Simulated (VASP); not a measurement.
CH4, in a box:

```
CELL_PARAMETERS angstrom
12.22816 0.00000 0.00000
0.00000 12.72816 0.00000
0.00000 0.00000 13.22816
ATOMIC_POSITIONS crystal
C 0.50310 0.50500 0.50080
H 0.52260 0.42960 0.53630
H 0.56520 0.56320 0.52130
H 0.42280 0.53190 0.52700
H 0.50140 0.49560 0.41850
```

Base run:

```yaml
Program: VASP 6.6.1
Functional: optB86b-vdW
Potentials_or_basis: VASP PAW PBE potentials, release 64 (C, H)
Cutoff: 400 eV
k_mesh: 1 × 1 × 1
Occupations: gaussian, width 0.005 eV
Spin: no spin polarisation
```

Its results: gap between the frontier levels 8.67 eV; largest force 0.105 eV/Å.

Problem. The run is repeated on the same cell with these changes: functional from optB86b-vdW to rev-vdW-DF2. What comes out?

Solution. Gap between the frontier levels 8.73 eV; largest force 0.093 eV/Å.

Caveats: the PAW data sets were made with another functional, which shifts forces and pressure a little.

A k mesh can miss the band edges.

Not every run made on this cell is shown here.

Wall-clock times with 5 atoms in the input: optB86b-vdW single point, 4.6 min; rev-vdW-DF2 single point, 4.7 min. They ran on 4 MPI ranks of Intel Xeon 6975P-C (Granite Rapids). Launch command: `mpirun -np 4 vasp_gam > vasp.out`. Each time covers all that its run computed. The hosts were shared, so the times are rough.
